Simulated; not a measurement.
Computed with an electronic-structure code, DFT PBE, scalar-relativistic, plane waves, PAW. All cells share a 420 eV cutoff and Γ-centred k meshes spaced at most about 0.3 Å⁻¹ (2π included). No spin polarisation.

These are static total energies at zero pressure.

Question: Order these relaxed structures of YAl₃N₄ by energy, lowest first, with the energy over the lowest of them.
A. Space group Pm-3m (No. 221), cubic, a = 4.387 Å. Y is surrounded by 6 N at 2.19 Å and 12 Al at 3.10 Å; Al is surrounded by 6 N at 2.19 Å, 4 Y at 3.10 Å and 8 Al at 3.10 Å; N on a site of symmetry 4/mmm is surrounded by 2 Y at 2.19 Å and 4 Al at 2.19 Å; N on a site of symmetry m-3m has 6 Al at 2.19 Å.
B. Space group P-43m (No. 215), cubic, a = 4.632 Å. Y is surrounded by 4 N at 2.18 Å and 12 Al at 3.28 Å; around Al lie 4 N at 1.95 Å, 4 Y at 3.28 Å and 8 Al at 3.28 Å; N has 3 Al at 1.95 Å and 1 Y at 2.18 Å.
C. Space group Cmmm (No. 65), orthorhombic, a = 6.143 Å, b = 8.574 Å, c = 3.083 Å. Y has 6 N at 2.27–2.29 Å, 10 Al at 3.05–3.07 Å and 2 Y at 3.08 Å; around Al on a site of symmetry mmm lie 6 N at 2.01–2.07 Å, 10 Al at 3.05–3.08 Å and 2 Y at 3.07 Å; Al on a site of symmetry 2/m has 6 N at 2.15–2.18 Å, 4 Y at 3.05 Å and 8 Al at 3.05–3.08 Å; N on a site of symmetry m2m is surrounded by 1 Al at 2.01 Å, 4 Al at 2.18 Å and 1 Y at 2.27 Å; 1 more site not described.
D. Space group P-4m2 (No. 115), tetragonal, a = 3.268 Å, c = 9.241 Å. Y is surrounded by 4 N at 2.21 Å; Al on a site of symmetry 2mm has 4 N at 1.94 Å; around Al on a site of symmetry -4m2 lie 4 N at 1.93 Å; N on its first site is surrounded by 2 Al at 1.94 Å and 2 Y at 2.21 Å; 1 more site not described.

Answer: D (0 meV/atom), B (43 meV/atom), C (148 meV/atom), A (348 meV/atom). Counting N atoms around Al and Y (those within 1.25 times the shortest such distance or 1.15 times the sum of covalent radii): D has Y 4, Al 4; B has Y 4, Al 4; C has Y 6, Al 6; A has Y 6, Al 6. All come from invented guesses. The lowest form computed isn't among them: it has Y and Al ordered on zinc blende sites, space group I-42m (No. 121), 12.3 Å³/atom and lies 16 meV/atom below the best shown.

Cells relaxed within their symmetry can be saddle points. Some candidate types were left out of the draw beforehand, so a known form may be missing.
